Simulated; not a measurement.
# Calculated ³⁷Cl NMR of the central transition for Li2ZnCl4

Cell: an entry of the Crystallography Open Database (COD), its atoms then relaxed with PBE in this cell.

Space group Pnma (No. 62); a = 12.7760, b = 7.4176, c = 6.1110 Å.

| site | Wyckoff | site symmetry | x | y | z |
| --- | --- | --- | --- | --- | --- |
| Li1 | 4a | -1 | 0.0000 | 0.0000 | 0.0000 |
| Li5 | 4c | .m. | 0.2698 | 0.2500 | 0.9933 |
| Zn | 4c | .m. | 0.0890 | 0.2500 | 0.4175 |
| Cl13 | 4c | .m. | 0.0896 | 0.2500 | 0.7858 |
| Cl17 | 4c | .m. | 0.4260 | 0.2500 | 0.2467 |
| Cl21 | 8d | 1 | 0.1658 | 0.0068 | 0.2499 |

One atom of each set is listed.

The numbers come from a DFT calculation (r2SCAN, plane waves and PAW, scalar-relativistic, 500 eV cutoff, Γ-centred 3×4×5 k-points, Fermi–Dirac smearing 0.02 eV).

³⁷Cl has I = 3/2 and Q = -63.93 mb (Pyykkö 2018); at 11.7 T its Larmor frequency is ν₀ = 40.7 MHz. Only the quadrupole interaction is simulated: positions count from each site's isotropic chemical shift, and shift anisotropy, dipolar and J coupling are left out.

(1) What does the ³⁷Cl spectrum (static powder) show for each site?

Results:

(1) 

```csv
site,first shell,C_Q (MHz),η,P_Q (MHz),δ_QIS (ppm),breadth (kHz)
Cl13,"1 Zn at 2.25 Å, 3 Li at 2.54–2.63 Å",-17.8,0.06,17.8,-4774,1063
Cl17,"1 Zn at 2.31 Å, 3 Li at 2.53–2.59 Å",-12.7,0.36,13.0,-2542,683
Cl21,"1 Zn at 2.29 Å, 3 Li at 2.55–2.73 Å",-13.8,0.22,13.9,-2927,728
```

δ_QIS = −(ν_Q²/30ν₀²)[I(I+1) − 3/4](1 + η²/3) × 10⁶ ppm with ν_Q = 3|C_Q|/[2I(2I−1)]; it falls as 1/B₀² in ppm, and the breadth as 1/B₀ in kHz.

At Cl13, Cl17 and Cl21 V_zz points along its shortest bond, to Zn (within 3°) in each case.

With ν_Q/ν₀ up to 0.22, terms beyond second order are no longer negligible.

The run behind this (28 atoms in its input) took 4.9 min on one thread of Arm Neoverse V1. Launch command: `dft run input.yaml --threads 1 --pin off --max-ram 3072MiB --backend cpu --events-out ev --progress --plain --runs-dir out`. The host was shared with other jobs. The program was a development build.
